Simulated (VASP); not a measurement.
# Mn (P6/mmm) in VASP: further runs

One crystal, Mn, is run at these levels: PBE; tasks: single point, relaxation of cell and atoms.

All numbers are computed with VASP 6.6.1; they aren't measurements. Logs are shortened: lines on timing, memory, paths and dates and some standing lists are left out, and cuts for length are marked.

## Step 1: Starting point

It takes space group P6/mmm (No. 191, hexagonal). The conventional cell has a = 2.482 Å, b = 2.482 Å, c = 2.134 Å, α = 90.00°, β = 90.00°, γ = 120.00°. Around Mn (site symmetry 6/mmm) lie 2 Mn at 2.13 Å.

The cell was built by a generator and needn't be a form met in nature.

## Step 2: Single point, PBE

Input file INCAR:

```
SYSTEM = Mn
  PREC = Accurate
  ENCUT = 520
  EDIFF = 1E-7
  ISMEAR = 0
  SIGMA = 0.1
  LREAL = .FALSE.
  LASPH = .TRUE.
  NELM = 100
  ALGO = Fast
  ISIF = 2
  LWAVE = .FALSE.
  LCHARG = .FALSE.
  GGA = PE
  NBANDS = 12
```

Input file KPOINTS:

```
Automatic mesh
0
G
  27 27 26
  0 0 0
```

Input file POSCAR:

```
Mn
1.0
    2.4820827279      0.0000000000      0.0000000000
   -1.2410413639      2.1495466967      0.0000000000
    0.0000000000      0.0000000000      2.1336699498
Mn
1
Direct
    0.0000000000      0.0000000000      0.0000000000
```

Potentials or basis: VASP PAW PBE potentials, release 64 (Mn_pv).

Run with:

```bash
$ cat potpaw_PBE.64/Mn_pv/POTCAR > POTCAR
$ mpirun -np 1 vasp_std > vasp.out
```

OUTCAR:

```text
SYSTEM = Mn
   PREC = Accurate
   ENCUT = 520
   EDIFF = 1E-7
   ISMEAR = 0
   LREAL = .FALSE.
   LASPH = .TRUE.
   NELM = 100
   ISIF = 2
   GGA = PE

 ion  position               nearest neighbor table
   1  0.000  0.000  0.000-

  LATTYP: Found a hexagonal cell.
 ALAT       =     2.4820827279
 C/A-ratio  =     0.8596288616

  Lattice vectors:

 A1 = (   2.4820827279,   0.0000000000,   0.0000000000)
 A2 = (  -1.2410413639,   2.1495466967,   0.0000000000)
 A3 = (   0.0000000000,   0.0000000000,   2.1336699498)

Analysis of symmetry for initial positions (statically):
=====================================================================
 Subroutine PRICEL returns:
 Original cell was already a primitive cell.

 Routine SETGRP: Setting up the symmetry group for a
 hexagonal supercell.

 Subroutine GETGRP returns: Found 24 space group operations
 (whereof 24 operations were pure point group operations)
 out of a pool of 24 trial point group operations.

The static configuration has the point symmetry D_6h.

Analysis of symmetry for dynamics (positions and initial velocities):
=====================================================================
 Subroutine PRICEL returns:
 Original cell was already a primitive cell.

 Routine SETGRP: Setting up the symmetry group for a
 hexagonal supercell.

 Subroutine GETGRP returns: Found 24 space group operations
 (whereof 24 operations were pure point group operations)
 out of a pool of 24 trial point group operations.

The dynamic configuration has the point symmetry D_6h.

 Subroutine INISYM returns: Found 24 space group operations
 (whereof 24 operations are pure point group operations),
 and found     1 'primitive' translations

----------------------------------------------------------------------------------------

                                     Primitive cell

  volume of cell :      11.3839

  direct lattice vectors                    reciprocal lattice vectors
     2.482082728  0.000000000  0.000000000     0.402887458  0.232607182  0.000000000
    -1.241041364  2.149546697  0.000000000     0.000000000  0.465214364  0.000000000
     0.000000000  0.000000000  2.133669950     0.000000000  0.000000000  0.468676048

  length of vectors
     2.482082728  2.482082728  2.133669950     0.465214364  0.465214364  0.468676048

  position of ions in fractional coordinates (direct lattice)
     0.000000000  0.000000000  0.000000000

  ion indices of the primitive-cell ions
   primitive index   ion index
                 1           1

----------------------------------------------------------------------------------------

 KPOINTS: Automatic mesh

Automatic generation of k-mesh.
 Grid dimensions read from file:
 generate k-points for:   27   27   26

 Generating k-lattice:

  Cartesian coordinates                     Fractional coordinates (reciprocal lattice)
     0.014921758  0.008615081  0.000000000     0.037037037  0.000000000  0.000000000
     0.000000000  0.017230162  0.000000000     0.000000000  0.037037037  0.000000000
     0.000000000  0.000000000  0.018026002     0.000000000  0.000000000  0.038461538

  Length of vectors
     0.017230162  0.017230162  0.018026002

  Shift w.r.t. Gamma in fractional coordinates (k-lattice)
     0.000000000  0.000000000  0.000000000

 Subroutine IBZKPT returns following result:
 ===========================================

 Found   1050 irreducible k-points:

 Following reciprocal coordinates:
            Coordinates               Weight
  0.000000  0.000000  0.000000      1.000000
  0.037037  0.000000  0.000000      6.000000
  0.074074  0.000000  0.000000      6.000000
  0.111111 -0.000000  0.000000      6.000000
  0.148148  0.000000  0.000000      6.000000
  0.185185  0.000000  0.000000      6.000000
[... 16 lines left out ...]
  0.333333  0.037037  0.000000     12.000000
  0.370370  0.037037  0.000000     12.000000
 [... further k-points ...]
   k-points           NKPTS =   1050   k-points in BZ     NKDIM =   1050   number of bands    NBANDS=     12
   number of dos      NEDOS =    301   number of ions     NIONS =      1
   total plane-waves  NPLWV =   5184
   dimension x,y,z NGX =    18 NGY =   18 NGZ =   16
   dimension x,y,z NGXF=    36 NGYF=   36 NGZF=   32
   ions per type =               1
   NGX,Y,Z   is equivalent  to a cutoff of  12.06, 12.06, 12.47 a.u.
   NGXF,Y,Z  is equivalent  to a cutoff of  24.11, 24.11, 24.93 a.u.
 SYSTEM =  Mn
   PREC   = accura    normal or accurate (medium, high low for compatibility)
   ISTART =      0    job   : 0-new  1-cont  2-samecut
   ICHARG =      2    charge: 1-file 2-atom 10-const
   ISPIN  =      1    spin polarized calculation?
   LNONCOLLINEAR =      F non collinear calculations
   LSORBIT =      F    spin-orbit coupling
   LASPH  =      T    aspherical Exc in radial PAW
   ENCUT  =  520.0 eV  38.22 Ry    6.18 a.u.   4.62  4.62  3.97*2*pi/ulx,y,z
   NELM   =    100;   NELMIN=  2; NELMDL= -5     # of ELM steps
   EDIFF  = 0.1E-06   stopping-criterion for ELM
   LREAL  =      F    real-space projection
   EDIFFG = 0.1E-05   stopping-criterion for IOM
   NSW    =      0    number of steps for IOM
   IBRION =     -1    ionic relax: 0-MD 1-quasi-New 2-CG
   NFREE  =      0    steps in history (QN), initial steepest desc. (CG)
   ISIF   =      2    stress and relaxation
   ISYM   =      2    0-nonsym 1-usesym 2-fastsym
   POTIM  = 0.5000    time-step for ionic-motion
   TEBEG  =    0.0;   TEEND  =   0.0 temperature during run
   PSTRESS=    0.0 pullay stress
   NELECT =      13.0000    total number of electrons
   NUPDOWN=      -1.0000    fix difference up-down
   EMIN   =  10.00;   EMAX   =-10.00  energy-range for DOS
   EFERMI =   0.00;   METHOD = LEGACY
   ISMEAR =     0;   SIGMA  =   0.10  broadening in eV -4-tet -1-fermi 0-gaus
   EFERMI_NEDOS =   21; number of points for ismear=-14 and -15
   IALGO  =     68    algorithm
   IMIX   =      4    mixing-type and parameters
     AMIX     =   0.40;   BMIX     =  1.00
     AMIX_MAG =   1.60;   BMIX_MAG =  1.00
  volume/ion in A,a.u.               =      11.38        76.82
  Fermi-wavevector in a.u.,A,eV,Ry     =   1.711167  3.233637 39.839134  2.928094
  Thomas-Fermi vector in A             =   2.789332
   LORBIT       =      0    0 simple, 1 ext, 2 COOP (PROOUT), +10 PAW based schemes
   GGA     = PE    functional components
   LHFCALC =     F    Hartree Fock is set to
   AEXX    =    0.0000 exact exchange contribution
   IVDW    =     0    specifies the selected vdW correction
   LEPSILON=     F    determine dielectric tensor
   LRPA    =     F    only Hartree local field effects (RPA)
 non-spin polarized calculation
 RMM-DIIS sequential band-by-band and
 Gauss-broadening in eV      SIGMA  =   0.10
  energy-cutoff  :      520.00
  volume of cell :       11.38
 maximum number of plane-waves:       326
   NGX =  9   NGY =  9   NGZ =  7

 number of electron      13.0000012 magnetization

 Free energy of the ion-electron system (eV)
  ---------------------------------------------------
  ext. energy  EPLUGINS =         0.00000000
  ---------------------------------------------------
  free energy    TOTEN  =        -8.37853045 eV

  energy without entropy =       -8.37041062  energy(sigma->0) =       -8.37447054

 E-fermi :  10.0354     XC(G=0): -13.5862

 val. band max:       10.0345635260   @ k =   0.3333   0.2963   0.1923
 cond. band min:      10.0354022656   @ k =   0.3704   0.2593   0.3846
 fundamental gap:      0.0008387396
 Fermi energy:        10.0353704517

 k-point     1 :       0.0000    0.0000    0.0000
  band No.  band energies     occupation
      1     -37.7827      2.00000
      2     -37.7827      2.00000
      3     -37.5129      2.00000
      4       1.7926      2.00000
      5       6.0280      2.00000
      6       8.7815      2.00000
      7       8.7815      2.00000
      8      11.9239      0.00000
      9      11.9239      0.00000
     10      29.6045      0.00000
     11      34.0946      0.00000
     12      35.4731      0.00000

 k-point     2 :       0.0370    0.0000    0.0000
  band No.  band energies     occupation
      1     -37.7910      2.00000
      2     -37.7846      2.00000
      3     -37.5122      2.00000
      4       1.8440      2.00000
      5       6.0403      2.00000
      6       8.7490      2.00000
      7       8.8131      2.00000
      8      11.9059      0.00000
      9      11.9205      0.00000
     10      29.5415      0.00000
     11      34.1683      0.00000
     12      34.8723      0.00000

 k-point     3 :       0.0741    0.0000    0.0000
  band No.  band energies     occupation
      1     -37.8153      2.00000
      2     -37.7902      2.00000
      3     -37.5101      2.00000
      4       1.9968      2.00000
      5       6.0764      2.00000
      6       8.6554      2.00000
      7       8.9069      2.00000
      8      11.8535      0.00000
      9      11.9104      0.00000
     10      29.2959      0.00000
     11      33.8205      0.00000
     12      34.0735      0.00000
[... 286 lines left out ...]
 k-point    23 :       0.3333    0.0370    0.0000
  band No.  band energies     occupation
      1     -38.2608      2.00000
      2     -37.8982      2.00000
      3     -37.4695      2.00000
      4       5.0891      2.00000
      5       6.5060      2.00000
      6       8.2084      2.00000
      7      10.9530      0.00000
      8      11.0153      0.00000
      9      11.7157      0.00000
     10      20.3443      0.00000
     11      26.8263      0.00000
     12      33.4356      0.00000

 k-point    24 :       0.3704    0.0370    0.0000
  band No.  band energies     occupation
      1     -38.3095      2.00000
      2     -37.9101      2.00000
      3     -37.4650      2.00000
      4       5.3319      2.00000
      5       6.5097      2.00000
      6       8.5807      2.00000
      7      10.8605      0.00000
      8      11.3104      0.00000
      9      11.6942      0.00000
     10      19.1963      0.00000
     11      26.2992      0.00000
     12      33.5137      0.00000

 [... further k-points ...]

------------------------ aborting loop because EDIFF is reached ----------------------------------------

  FORCE on cell =-STRESS in cart. coord.  units (eV):
  Direction    XX          YY          ZZ          XY          YZ          ZX
  --------------------------------------------------------------------------------------
  -------------------------------------------------------------------------------------
  Total        0.0002832      0.0002832      0.0790561      0.0000000      0.0000000      0.0000000
  in kB        0.0398578      0.0398578     11.1264296      0.0000000      0.0000000      0.0000000
  external PRESSURE =       3.7353818 kB  Pullay stress =       0.0000000 kB

 VOLUME and BASIS-vectors are now :
 -----------------------------------------------------------------------------
  energy-cutoff  :      520.00
  volume of cell :       11.38
      direct lattice vectors                 reciprocal lattice vectors
     2.482082728  0.000000000  0.000000000     0.402887458  0.232607182  0.000000000
    -1.241041364  2.149546697  0.000000000     0.000000000  0.465214364  0.000000000
     0.000000000  0.000000000  2.133669950     0.000000000  0.000000000  0.468676048

 POSITION                                       TOTAL-FORCE (eV/Angst)
 -----------------------------------------------------------------------------------
      0.00000      0.00000      0.00000         0.000000      0.000000      0.000000
 -----------------------------------------------------------------------------------
    total drift:                                0.000000      0.000000      0.000000

  FREE ENERGIE OF THE ION-ELECTRON SYSTEM (eV)
  ---------------------------------------------------
  free  energy   TOTEN  =        -8.3785304516 eV

  energy  without entropy=       -8.3704106207  energy(sigma->0) =       -8.37447054
```

Wall time 46 s (1 thread of Intel Xeon 6975P-C (Granite Rapids), shared host); peak memory 0.24 GiB.

Results:

* Free energy: -8.3785 eV
* Pressure: 0.4 GPa
* Band gap on the k mesh: none (metal or under the smearing width)

Stress tensor (GPa, compression positive):
```
0.00 0.00 0.00
0.00 0.00 0.00
0.00 0.00 1.11
```

Caveat: the run has no spin polarisation.

## Step 3: Relaxation of cell and atoms, PBE

Input file INCAR:

```
SYSTEM = Mn
PREC     = Accurate       ! precision mode
ENCUT    = 600            ! plane-wave cutoff, eV
EDIFF    = 1E-6           ! SCF threshold, eV
ISMEAR   = 0              ! smearing method
SIGMA    = 0.1            ! smearing width, eV
LREAL    = .FALSE.        ! projectors in reciprocal space
LASPH    = .TRUE.         ! aspherical terms in the spheres
NELM     = 100            ! most SCF steps
ALGO     = Fast           ! electronic algorithm
ISIF     = 3              ! what is computed and relaxed
LWAVE    = .FALSE.        ! write WAVECAR
LCHARG   = .FALSE.        ! write CHGCAR
GGA      = PE             ! functional
IBRION   = 2              ! ionic algorithm
NSW      = 100            ! ionic steps
EDIFFG   = -0.01          ! ionic threshold
```

KPOINTS is that of step 2.

Input file POSCAR:

```
Mn
1.0
    2.4828716261      0.0000000000      0.0000000000
   -1.2414358130      2.1502299025      0.0000000000
    0.0000000000      0.0000000000      2.1344661209
Mn
1
Direct
    0.0000000000      0.0000000000      0.0000000000
```

Potentials or basis: VASP PAW PBE potentials, release 64 (Mn_pv).

Run with:

```bash
$ cat potpaw_PBE.64/Mn_pv/POTCAR > POTCAR
$ mpirun -np 1 vasp_std > vasp.out
```

Wall time 87 s (1 thread of Intel Xeon 6975P-C (Granite Rapids), shared host); peak memory 0.26 GiB.

It converged, with:

| Quantity | Value |
| --- | --- |
| Free energy | -8.3784 eV |
| Relaxed volume | 11.41 Å³/atom |
| Relaxed cell | a = 2.482 Å, b = 2.482 Å, c = 2.137 Å, α = 90.00°, β = 90.00°, γ = 120.00° |
| Space group after relaxing (to 0.05 Å) | P6/mmm (No. 191) |
| Energy gained by relaxing | 0.0 meV/atom |
| Ionic steps | 3 |
| Pressure after relaxing | 0.0 GPa |
| Band gap on the k mesh | none (metal or under the smearing width) |

Stress tensor (GPa, compression positive):
```
-0.11  0.00  0.00
 0.00 -0.11  0.00
 0.00  0.00  0.12
```

Final structure:
```
Mn
1.0
     2.48243    0.00000    0.00000
    -1.24121    2.14984    0.00000
     0.00000    0.00000    2.13713
Mn
1
Direct
  0.00000 0.00000 0.00000
```

Levels at points of the mesh, in eV from the Fermi level:
| k point | band 2 | band 3 | band 4 | band 5 | band 6 | band 7 | band 8 | band 9 | band 10 |
| --- | --- | --- | --- | --- | --- | --- | --- | --- | --- |
| (0.00, 0.00, 0.00) | -47.82 | -47.56 | -8.23 | -3.99 | -1.25 | -1.25 | 1.88 | 1.88 | 19.58 |
| (0.00, 0.00, 0.50) | -47.67 | -47.67 | -3.19 | -0.75 | -0.75 | -0.48 | -0.48 | -0.34 | 8.24 |

Caveat: the run has no spin polarisation. Spin polarisation is off, so any magnetic state and its effect on volume and gap are missing.

## Step 4: Single point, PBE, collinear spin, typed start

This run uses another cell than the first one, of 13.24 Å³/atom, 1.163 times its volume.

Input file INCAR:

```
  PREC = Accurate
  ENCUT = 520
  EDIFF = 1E-6
  ISMEAR = 0
  SIGMA = 0.1
  LREAL = False
  LASPH = True
  NELM = 150
  ALGO = Normal
  ISIF = 2
  LWAVE = False
  LCHARG = False
  ISPIN = 2
  MAGMOM = 4
  LORBIT = 11
  LMAXMIX = 4
  GGA = PE
  NBANDS = 16
```

Input file KPOINTS:

```
regular mesh
0
Gamma
  9 9 8
```

Input file POSCAR:

```
Mn
1.0
    2.5384469893      0.0000000000      0.0000000000
   -1.2692234946      2.1983595788      0.0000000000
    0.0000000000      0.0000000000      2.3718614056
Mn
1
Direct
    0.0000000000      0.0000000000      0.0000000000
```

Run with:

```bash
$ cat potpaw_PBE.64/Mn_pv/POTCAR > POTCAR
$ mpirun -np 1 vasp_std > vasp.out
```

Wall time 9.3 s (1 thread of Intel Xeon 6975P-C (Granite Rapids), shared host); peak memory 0.14 GiB.

Results (log left out):

```yaml
Free_energy: -8.2529 eV
Pressure: -8.0 GPa
Band_gap_on_the_k_mesh: none (metal or under the smearing width)
Net_moment: 2.05 μB per cell
Site_moments: Mn +2.02 μB
Valence_electrons_inside_the_program's_atomic_spheres: Mn 11.75
```

Stress tensor (GPa, compression positive):
```
-11.41   0.00   0.00
  0.00 -11.41   0.00
  0.00   0.00  -1.07
```

Levels at points of the mesh, in eV from the Fermi level:
Spin up:
```
           k point  band 4  band 5  band 6  band 7  band 8  band 9  band 10  band 11
(0.00, 0.00, 0.00)   -7.64   -3.45   -1.58   -1.58    0.44    0.44    18.66    19.82
(0.00, 0.00, 0.50)   -3.69   -1.19   -1.19   -0.97   -0.95   -0.95     5.36    24.24
```
Spin down:
| k point | band 2 | band 3 | band 4 | band 5 | band 6 | band 7 | band 8 | band 9 |
| --- | --- | --- | --- | --- | --- | --- | --- | --- |
| (0.00, 0.00, 0.00) | -46.39 | -46.21 | -7.26 | -2.20 | 0.14 | 0.14 | 3.04 | 3.04 |
| (0.00, 0.00, 0.50) | -46.34 | -46.34 | -2.81 | -0.74 | 0.59 | 0.59 | 1.48 | 1.48 |

## Step 5: Single point, PBE

This run uses another cell than the first one: it holds 4 atoms, not 1.

Input file INCAR:

```
  PREC = Accurate
  ENCUT = 520
  EDIFF = 1E-6
  ISMEAR = 0
  SIGMA = 0.1
  LREAL = False
  LASPH = True
  NELM = 100
  ALGO = Normal
  ISIF = 2
  LWAVE = False
  LCHARG = False
  GGA = PE
  NBANDS = 34
```

Input file KPOINTS:

```
regular mesh
0
Gamma
  9 9 2
```

Input file POSCAR:

```
Mn
1.0
    3.6933950785      0.0000000000      0.0000000000
   -1.8466975392      3.1985739642      0.0000000000
    0.0000000000      0.0000000000      4.3965930318
Mn
4
Direct
    0.0000000000      0.0000000000      0.2500000000
    0.0000000000      0.0000000000      0.7500000000
    0.3333333333      0.6666666667      0.7500000000
    0.6666666667      0.3333333333      0.2500000000
```

Run with:

```bash
$ cat potpaw_PBE.64/Mn_pv/POTCAR > POTCAR
$ mpirun -np 1 vasp_std > vasp.out
```

Run time: 20 s. Hardware: 1 thread of Intel Xeon 6975P-C (Granite Rapids), shared host; peak memory 0.17 GiB.

Results (log left out):

```
Free energy            : -32.2678 eV
Pressure               : 0.8 GPa
Band gap on the k mesh : none (metal or under the smearing width)
```

Stress tensor (GPa, compression positive):
```
1.04 0.00 0.00
0.00 1.04 0.00
0.00 0.00 0.28
```

Levels at points of the mesh, in eV from the Fermi level:
```tsv
k point	band 23	band 24	band 25	band 26	band 27	band 28	band 29	band 30
(0.00, 0.00, 0.00)	-1.34	-0.87	-0.87	-0.61	-0.61	-0.10	-0.08	0.89
(0.00, 0.00, 0.50)	-1.33	-1.33	-0.51	-0.51	-0.51	-0.51	0.46	0.46
```

Caveat: the k mesh is coarse (spacing up to 0.71 Å⁻¹), so the values aren't converged; the run has no spin polarisation. Spin polarisation is off, so any magnetic state and its effect on volume and gap are missing.

## Step 6: Summary

```csv
task,spin,cell,k mesh,cutoff (eV),mesh quality,gap on the mesh (eV),pressure (GPa)
single point,off,"P6/mmm, 11.38 Å³/atom",27 × 27 × 26,520,not flagged,none,0.4
relaxation of cell and atoms,off,relaxed,27 × 27 × 26,600,not flagged,none,0.0
single point,"collinear, typed start","P6/mmm, 13.24 Å³/atom",9 × 9 × 8,520,not flagged,none,-8.0
single point,off,"P6_3/mmc, 12.98 Å³/atom",9 × 9 × 2,520,coarse,none,0.8
```

Alike in all rows: level PBE; potentials or basis VASP PAW PBE potentials, release 64 (Mn_pv); smearing gaussian 0.1 eV.

Caveats: some runs use coarse meshes.

Absolute energies hang on the potentials; compare differences alone.
